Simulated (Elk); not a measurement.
**A metal with nuclear charge 29.67 (Cu–Zn)**

The nuclei carry fractional charges, and the cell as many electrons: an alchemical model of alloying.

Elk 11.2.3 (with local patches), all-electron APW+lo, PBE, scalar-relativistic bands, R·Kmax = 7.5, lmax = 8, energies extrapolated to zero smearing, Fermi–Dirac smearing of 0.054 eV, spheres of 2.27 bohr, meshes bcc 18×18×18, fcc 18×18×18, hcp 17×17×9; all structures at 12.41 Å³/atom, hcp at c/a = 1.62. For eight real non-magnetic metals such differences agreed with a second LAPW code within 2 meV/atom on the same meshes, but the meshes themselves leave up to 10 meV/atom. N(EF) comes from the interpolated density of states. The volume was set, not relaxed.

(1) Which structure is lowest at this volume?

Results:

(1) hcp, 20 meV/atom below fcc:

```
structure  E − E(bcc, no spin) (meV/atom)  N(EF), interpolated DOS (states/eV/atom)
      bcc                             0.0                                      0.19
      fcc                           -11.8                                      0.21
      hcp                           -32.0                                      0.23
```

Run times: 3 timed runs behind this took 15 to 35 s of wall time each, on one thread of Arm Neoverse V2. Launch command: `OMP_NUM_THREADS=1 elk`. The hosts were shared with other jobs, which can slow a run.
